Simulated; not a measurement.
A single-point run of the program (plane waves, PAW) on ZrO2 (rutile), with the lines that name the functional removed. The cell was relaxed with r2SCAN and then strained, so it isn't that functional's minimum.

```yaml
crystal:
  lattice:
    - [4.86777, 0.00000, 0.00000]
    - [0.00000, 4.86777, 0.00000]
    - [0.00000, 0.00000, 3.25719]
  atoms:
    - { symbol: Zr, position: [0.00000, 0.00000, 0.00000] }
    - { symbol: Zr, position: [0.50000, 0.50000, 0.50000] }
    - { symbol: O, position: [0.30577, 0.30577, 0.00000] }
    - { symbol: O, position: [0.19423, 0.80577, 0.50000] }
    - { symbol: O, position: [0.80577, 0.19423, 0.50000] }
    - { symbol: O, position: [0.69423, 0.69423, 0.00000] }
```

```
Pseudopotential: Zr, paw, valence charge 12, recommended cutoff 420 eV
Pseudopotential: O, paw, valence charge 6, recommended cutoff 420 eV
Crystal: 6 atoms, lattice volume = 77.180 Å³
Basis set: ecut = 420 eV, 1511 PW (Γ)
Bands: 29, of which v1, the nominal top of the filled ones, is band 24 counted from 1 (23 counted from 0)
Symmetry: 16 space group operations
Space group: P42/mnm (ITA 136)
k-points: 18 of 64
[warm-up without exact exchange]
SCF 1 stopped early in 3 iterations: F = -10647.786295 eV  dr2 = 2.33e-4
[exact exchange on]
SCF 2 stopped early in 6 iterations: F = -10652.057925 eV  dr2 = 1.09e-5
hybrid outer 1: dexx = +3.487e-2 eV, tail = 5.70e-5 eV
SCF 3 converged in 5 iterations: F = -10652.057699 eV  dr2 = 3.06e-9
hybrid outer 2: dexx = +1.888e-6 eV, tail = 1.55e-8 eV, Δε = 1.74e-3 eV, ΔF = 4.33e-3 eV/Å
hybrid SCF converged: 2 outer / 11 inner (+3 warm-up)
Free energy (F): -10652.057699 eV
Fermi energy:    7.983243 eV
--- Per-component energies (eV) ---
  E_band       = -347.685915
  E_kinetic    = 1375.027594
  E_local      = -2767.942773
  E_nonlocal   = 334.739772
  E_hartree    = 933.388766
  E_xc         = -499.014641
  E_vxc        = -607.097057
  E_exx        = -141.393445
  E_paw        = -6523.518386
  E_vpaw       = -266.413438
  E_ewald      = -3362.459688
  E_core_change = -0.894838
--- Forces (eV/Å), atoms counted from 1 ---
  atom   1  Zr      0.00000      0.00000      0.00000
  atom   2  Zr      0.00000      0.00000      0.00000
  atom   3  O       0.06086      0.06086      0.00000
  atom   4  O     -0.06086      0.06086      0.00000
  atom   5  O       0.06086    -0.06086      0.00000
  atom   6  O     -0.06086    -0.06086      0.00000
--- Stress (GPa, compression-positive) ---
       -1.784650       0.000000       0.000000
        0.000000      -1.784650       0.000000
        0.000000       0.000000      -2.545957
  P = ⅓ Tr σ = -2.0384 GPa (-20.384 kbar)
--- Band table (eV; the first three rows and the last of 18) ---
  k-point 0: bands = […, 6.1783, 6.3641, 7.1695, 7.4191, 7.4191, 7.9832, 13.2112, 13.3710, 14.0921, 14.3609, …]
  k-point 1: bands = […, 5.8189, 6.5851, 6.5851, 6.8894, 6.8894, 7.4721, 13.8625, 13.9435, 14.3851, 14.5290, …]
  k-point 2: bands = […, 5.8406, 5.8406, 5.9036, 5.9036, 7.0571, 7.0571, 14.5163, 14.5163, 14.9205, 14.9205, …]
  k-point 17: bands = […, 5.9248, 5.9248, 6.8444, 6.8444, 7.4578, 7.4578, 14.0465, 14.0465, 14.8623, 14.8623, …]
```

bands.tsv, columns around the gap (it counts bands from 0):
```tsv
# k_distance	band_19	band_20	band_21	band_22	band_23	band_24	band_25	band_26	band_27
# fermi_ev = 7.983243
# [0, 0, 0] at k_distance = 0.000000
# [0, 0.5, 0] at k_distance = 0.645386
# [0.5, 0.5, 0] at k_distance = 1.290772
# [0, 0, 0.5] at k_distance = 2.618673
# [0, 0.5, 0.5] at k_distance = 3.264059
# [0.5, 0.5, 0.5] at k_distance = 3.909445
# levels_relative_to = fermi_ev
0.000	-1.619	-0.814	-0.564	-0.564	0.000	5.228	5.388	6.109	6.378
0.645	-2.790	-1.485	-1.485	-0.692	-0.692	5.851	5.851	7.015	7.015
1.291	-1.798	-1.165	-1.165	-0.854	-0.854	5.277	5.277	6.437	6.437
2.619	-2.143	-2.080	-2.080	-0.926	-0.926	6.533	6.533	6.937	6.937
3.264	-1.736	-1.723	-1.723	-0.985	-0.985	5.209	5.209	7.162	7.162
3.909	-2.058	-1.139	-1.139	-0.525	-0.525	6.063	6.063	6.879	6.879
```
In order the rows are Γ, X, M, Z, R, A.

**Question.** Which level of theory was used?
A. PBE0
B. PBE
C. DDH-PBE0
D. HSE06

**Answer.** D. HSE06. The exchange loop and the term E_exx show exact exchange. The HSE06 gap is indirect, 5.21 eV (Γ to R), below the direct gap of 5.23 eV at Γ. Least and direct gap differ so little that the kind isn't settled. The lowest empty level at Γ lies only 19 meV higher, so the place of the conduction bottom isn't settled. Among hybrids the size of the gap and of E_exx follows the share and range of exact exchange. The stress of a hybrid is loosely converged here. The log narrows the family; the member has to be judged from the numbers.

It took 37 s on 1 × NVIDIA H100 80GB HBM3 with 2 threads of AMD EPYC 7R13 Processor (Zen 3), with other jobs on the host; peak host memory 2.3 GiB.

The cell comes from a prototype generator: it can be a known phase or a hypothetical one. Spin polarisation is off.

Spin-orbit coupling is left out.

The meshes of the hybrids are coarse, so their gaps aren't converged to the digits shown.
